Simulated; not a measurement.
**Relaxing copper (omega (AlB2-type))**

All numbers below come from DFT, PBE, plane waves (420 eV) with PAW, scalar-relativistic.

k-point mesh 9×9×13, Fermi-Dirac smearing 0.1 eV, no spin polarisation. Cell and atoms relax.

Starting structure:

```
Cu
1.0
     4.05627    0.00000    0.00000
    -2.02814    3.51283    0.00000
     0.00000    0.00000    2.48649
Cu
3
Direct
  0.00000 0.00000 0.00000
  0.33333 0.66667 0.50000
  0.66667 0.33333 0.50000
```

**Question.** What cell does the relaxation end in?

**Answer.** P6/mmm with a = 4.126 Å, c = 2.478 Å (c/a = 0.601); 12.18 Å³ per atom against 11.81 at the start (3.1 %).

**Question.** How much energy does the relaxation gain?

**Answer.** 7.6 meV per atom.

Path of the relaxation (the plane waves are chosen anew near the end, which can shift the energy a little):

| step | E − E(final) (meV/atom) | V (Å³/atom) | P (GPa) | max force (eV/Å) |
| --- | --- | --- | --- | --- |
| 0 | 7.59 | 11.810 | 4.59 | 0.000 |
| 1 | 2.31 | 11.993 | 2.22 | 0.000 |
| 2 | 0.25 | 12.169 | 0.13 | 0.000 |
| 3 | 0.24 | 12.181 | 0.00 | 0.000 |
| 4 | 0.00 | 12.181 | -0.02 | 0.000 |

The PBE relaxation behind this (3 atoms in its input) took 42 s on one thread (processor not recorded). The program was a development build.
